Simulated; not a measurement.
**As₂O₃ — ¹⁷O NMR of the central transition**

Cell: a COD entry whose atoms were relaxed with PBE, the cell held.

Space group Fd-3m:1 (No. 227); a = 11.0771 Å.

```
site  Wyckoff  site symmetry       x       y       z
  As      32e            .3m  0.3956  0.3956  0.8956
   O      48f           2.mm  0.5722  0.7500  0.2500
```

One atom of each set is listed; the run and its k-mesh use a cell of 20 atoms with edges of 7.83, 7.83, 7.83 Å.

Computed with an electronic-structure code: DFT, r2SCAN, plane waves and PAW, scalar-relativistic, 500 eV cutoff, Γ-centred 3×3×3 k-points, Fermi–Dirac smearing 0.02 eV.

¹⁷O has I = 5/2 and Q = -25.58 mb (Pyykkö 2018); at 16.4 T its Larmor frequency is ν₀ = 94.7 MHz. Only the quadrupole interaction is simulated: positions count from each site's isotropic chemical shift, and J coupling is left out, as are shift anisotropy and dipolar coupling, which fast spinning averages.

(1) Give C_Q, η, the quadrupolar product P_Q = |C_Q|(1 + η²/3)^½, the second-order isotropic shift and the breadth of the pattern (fast magic-angle spinning) for each O site.

## Answers

(1) 

| site | first shell | C_Q (MHz) | η | P_Q (MHz) | δ_QIS (ppm) | breadth (kHz) |
| --- | --- | --- | --- | --- | --- | --- |
| O | 2 As at 1.83 Å, angle 127° | -7.53 | 0.81 | 8.31 | -46.3 | 9.92 |

δ_QIS = −(ν_Q²/30ν₀²)[I(I+1) − 3/4](1 + η²/3) × 10⁶ ppm with ν_Q = 3|C_Q|/[2I(2I−1)]; it falls as 1/B₀² in ppm, and the breadth as 1/B₀ in kHz.

The largest force is 0.6 eV/Å, so the atoms aren't at the calculated equilibrium and relaxing them would move these values.

Timing: the run behind this (20 atoms in its input) took 26 s (wall time) on one thread of Intel Xeon 6975P-C (Granite Rapids). Launch command: `dft run input.yaml --threads 1 --pin off --max-ram 2560MiB --backend cpu --events-out ev --progress --plain --runs-dir out`. The host was shared, so the time is rough. The program was a development build.
